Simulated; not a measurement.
**Calculated coordination and O-17 quadrupole coupling for WO3 under strain**

Cell: a refined structure from the COD, relaxed with PBE at fixed cell and then changed (z stretched by 1 %, ions relaxed).

```
W O
1.0
     7.29800    0.00000    0.00000
    -3.64900    6.32025    0.00000
     0.00000    0.00000    3.93799
W O
3 9
Direct
  0.50000 0.00000 0.00000
  0.50000 0.50000 0.00000
  0.00000 0.50000 0.00000
  0.50000 0.00000 0.50000
  0.50000 0.50000 0.50000
  0.00000 0.50000 0.50000
  0.21157 0.42314 0.00000
  0.78843 0.21157 0.00000
  0.57686 0.78843 0.00000
  0.78843 0.57686 0.00000
  0.21157 0.78843 0.00000
  0.42314 0.21157 0.00000
```

Sites (sets of like atoms) are named by element and the number of their first atom in this list.

Level of theory: DFT, PBE, plane waves and PAW, scalar-relativistic, 420 eV cutoff, Γ-centred 5×5×8 k-points, Fermi–Dirac smearing 0.02 eV.

Q(O-17) = -25.58 mb.

Question: Order the O environments from the weakest to the strongest quadrupole coupling.
A. O4: 2 W at 1.97 Å, angle 180°
B. O7: 2 W at 1.89 Å, angle 150°

Answer: B (1.20 MHz, η = 0.02), A (3.05 MHz, η = 0.01).

At O7 V_zz runs parallel to the line that joins its two neighbours (within 1°). At O4 V_zz points along the line of its two bonds (within 1°).

Without spin–orbit coupling the gradients at and beside W can be off by some per cent, at some sites by more.

Time and hardware: the run behind this (12 atoms in its input) needed 7.4 s (wall time) on 4 threads of Arm Neoverse V2, with a peak memory of 0.69 GiB. The command was `dft run input.yaml --threads 4 --pin off --max-ram 8192MiB --backend cpu --events-out ev --progress --plain --runs-dir out`. The host was shared, so the time is rough. The program was a development build.
